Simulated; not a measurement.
All numbers below come from DFT PBE, scalar-relativistic, plane waves, PAW. All cells share a 420 eV cutoff and Γ-centred k meshes spaced at most about 0.3 Å⁻¹ (about 0.25 or finer for metals, 2π included). No spin polarisation.

These are static total energies at zero pressure.

Two forms of SrB3 were relaxed alike.

1.

```xyz
4
Lattice="3.8455 0.0000 0.0000 0.0000 3.8455 0.0000 0.0000 0.0000 3.8455" Properties=species:S:1:pos:R:3 pbc="T T T"
Sr    0.0000    0.0000    0.0000
B     0.0000    1.9227    1.9227
B     1.9227    0.0000    1.9227
B     1.9227    1.9227    0.0000
```

2.

```xyz
4
Lattice="0.0000 2.9762 2.9762 2.9762 0.0000 2.9762 2.9762 2.9762 0.0000" Properties=species:S:1:pos:R:3 pbc="T T T"
Sr    0.0000    0.0000    0.0000
B     2.9762    2.9762    2.9762
B     4.4643    4.4643    4.4643
B     1.4881    1.4881    1.4881
```

Question: Which form is favoured at zero pressure, and by what margin per atom?

Answer: Cell 2 is lower, by 151 meV/atom. Cell 1 has the Cu3Au (L1_2) type, space group Pm-3m (No. 221), 14.2 Å³/atom and no gap on its mesh; cell 2 has the BiF3 (D0_3) type, space group Fm-3m (No. 225), 13.2 Å³/atom and no gap. Counting B atoms around Sr (those within 1.25 times the shortest such distance or 1.15 times the sum of covalent radii; a plus sign parts nearer from farther groups), cell 1 has Sr 12 and cell 2 has Sr 8+6. The denser one is the lower, and pressure would at first widen the difference. Even the lower one lies +1.81 eV/atom against the reference forms of the elements (uncorrected), so neither is stable at this level. In cell 1, Sr is surrounded by 12 B at 2.72 Å; B is surrounded by 4 Sr at 2.72 Å and 8 B at 2.72 Å. In cell 2, around Sr lie 8 B at 2.58 Å and 6 B at 2.98 Å; around B on a site of symmetry m-3m lie 8 B at 2.58 Å and 6 Sr at 2.98 Å; around B on a site of symmetry -43m lie 4 B at 2.58 Å, 4 Sr at 2.58 Å and 6 B at 2.98 Å. Both come from invented guesses. The lowest form computed isn't among them: it has space group P2/m (No. 10), 12.6 Å³/atom and lies 1.68 eV/atom below the best shown.

Cells relaxed within their symmetry can be saddle points. Some types were kept out of the candidates beforehand, so the set may lack a known form.
